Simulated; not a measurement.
Theory: DFT PBE, scalar-relativistic, plane waves, PAW. Settings: cutoff 420 eV, Γ-centred meshes spaced at most about 0.3 Å⁻¹, and about 0.25 Å⁻¹ or finer for metals (2π included), Gaussian smearing. No spin polarisation.

All energies are static (0 K, no zero-point motion).

Two relaxed structures of NbIn₂Se₃:

A.

```cif
data_structure
_symmetry_space_group_name_H-M 'P6/mmm'
_symmetry_Int_Tables_number 191
_cell_length_a 5.5424
_cell_length_b 5.5424
_cell_length_c 8.6992
_cell_angle_alpha 90.000
_cell_angle_beta 90.000
_cell_angle_gamma 120.000
_cell_volume 231.42
loop_
_atom_site_label
_atom_site_type_symbol
_atom_site_symmetry_multiplicity
_atom_site_Wyckoff_symbol
_atom_site_fract_x
_atom_site_fract_y
_atom_site_fract_z
_atom_site_occupancy
Nb1 Nb 1 a 0.00000 0.00000 0.00000 1
In1 In 2 e 0.00000 0.00000 0.32770 1
Se1 Se 3 f 0.50000 0.00000 0.00000 1
```

B.

```cif
data_structure
_symmetry_space_group_name_H-M 'P4/mmm'
_symmetry_Int_Tables_number 123
_cell_length_a 5.5874
_cell_length_b 5.5874
_cell_length_c 9.7321
_cell_angle_alpha 90.000
_cell_angle_beta 90.000
_cell_angle_gamma 90.000
_cell_volume 303.82
loop_
_atom_site_label
_atom_site_type_symbol
_atom_site_symmetry_multiplicity
_atom_site_Wyckoff_symbol
_atom_site_fract_x
_atom_site_fract_y
_atom_site_fract_z
_atom_site_occupancy
Nb1 Nb 1 d 0.50000 0.50000 0.50000 1
In1 In 2 e 0.50000 0.00000 0.50000 1
Se1 Se 1 c 0.50000 0.50000 0.00000 1
Se2 Se 2 h 0.50000 0.50000 0.74661 1
```

**Question.** Which form is favoured at zero pressure, and by what margin per atom?

**Answer.** B is lower, by 182 meV/atom. A has space group P6/mmm (No. 191), 38.6 Å³/atom and no gap on its mesh; B has space group P4/mmm (No. 123), 50.6 Å³/atom and no gap. Counting Se atoms around In and Nb (those within 1.25 times the shortest such distance or 1.15 times the sum of covalent radii; the shortest distance is added where it is long for a bond), A has Nb 6, In 6 from 4.0 Å and B has Nb 2, In 4 from 3.7 Å. B holds Se–Se units of three or more atoms (shortest 2.47 Å); in A the shortest Se–Se distance is 2.77 Å, near bonding range too. The lower one is the more open, so pressure narrows the difference. Even the lower one lies +0.20 eV/atom against the reference forms of the elements (uncorrected), so neither is stable at this level. In A, Nb is surrounded by 6 Se at 2.77 Å and 2 In at 2.85 Å; around In lie 1 Nb at 2.85 Å and 1 In at 3.00 Å; Se is surrounded by 4 Se at 2.77 Å and 2 Nb at 2.77 Å. In B, Nb is surrounded by 2 Se at 2.40 Å and 4 In at 2.79 Å; around In lie 2 Nb at 2.79 Å; Se on a site of symmetry 4/mmm has 2 Se at 2.47 Å; 1 more site not described. Both come from invented guesses. The lowest form computed isn't among them: it has space group P-3m1 (No. 164), 26.4 Å³/atom and lies 0.68 eV/atom below the best shown.

In P6/mmm, P4/mmm an odd number of electrons in the primitive cell allows no gap without spin; a larger cell or a magnetic state could open one. A magnetic state wasn't ruled out in cells without spin, among them P6/mmm, P4/mmm. Cells relaxed within their symmetry can be saddle points. Some structure types and database cells were kept out of the candidates from the start, so a known form may be missing.
